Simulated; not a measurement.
Phases of InAs at 0.03 GPa

Structure types of InAs are relaxed in primitive cells with their symmetry kept at 0.03 GPa, on PAW files; LAPW relaxes the small cells further and takes the PAW cell for the others (marked *). The enthalpy is E + pV at zero temperature, without zero-point motion. Only the types listed were tried, and differences under about 5 meV/atom are mesh noise. The real phase may be another.

Computed with an electronic-structure code; functional PBE, scalar-relativistic. Settings: Fermi–Dirac smearing of 0.1 eV, no spin polarisation. Methods: LAPW: all electrons, basis error target 0.5 meV/atom; PAW: frozen-core files, cutoff 420 eV.

k meshes: rocksalt 12×12×12, CsCl 12×12×12, zincblende 11×11×11, wurtzite 8×8×5, NiAs 9×9×5.

**Question.** Order the types by LAPW enthalpy, lowest first.
A. wurtzite
B. zincblende
C. rocksalt
D. NiAs
E. CsCl

**Answer.** B (0 meV/atom), A (9 meV/atom), C (200 meV/atom), D (238 meV/atom), E (434 meV/atom).

| start type | ends as | a, b, c (Å) | V (Å³/atom) | H − H(lowest), LAPW (meV/atom) | same, PAW |
| --- | --- | --- | --- | --- | --- |
| rocksalt | rocksalt, Fm-3m | 5.752, 5.752, 5.752 | 23.79 | 199.9 | 200.1 |
| CsCl | CsCl, Pm-3m | 3.579, 3.579, 3.579 | 22.92 | 433.6 | 434.0 |
| zincblende | zincblende, F-43m | 6.185, 6.185, 6.185 | 29.58 | 0.0 | 0.0 |
| wurtzite* | wurtzite, P6_3mc | 4.365, 4.365, 7.171 | 29.58 | 9.1 | 9.1 |
| NiAs* | NiAs, P6_3/mmc | 4.017, 4.017, 6.899 | 24.10 | 238.1 | 238.4 |

Time and hardware: 10 timed runs behind this (inputs of 2 to 4 atoms) took 8.1 s to 1.8 min of wall time each (median 36 s), on one thread of Arm Neoverse V1. Launch command: `dft run input.yaml --threads 1 --pin off --max-ram 3584MiB --backend cpu --events-out ev --progress --plain --runs-dir out`. The hosts were shared with other jobs. The program was a development build.
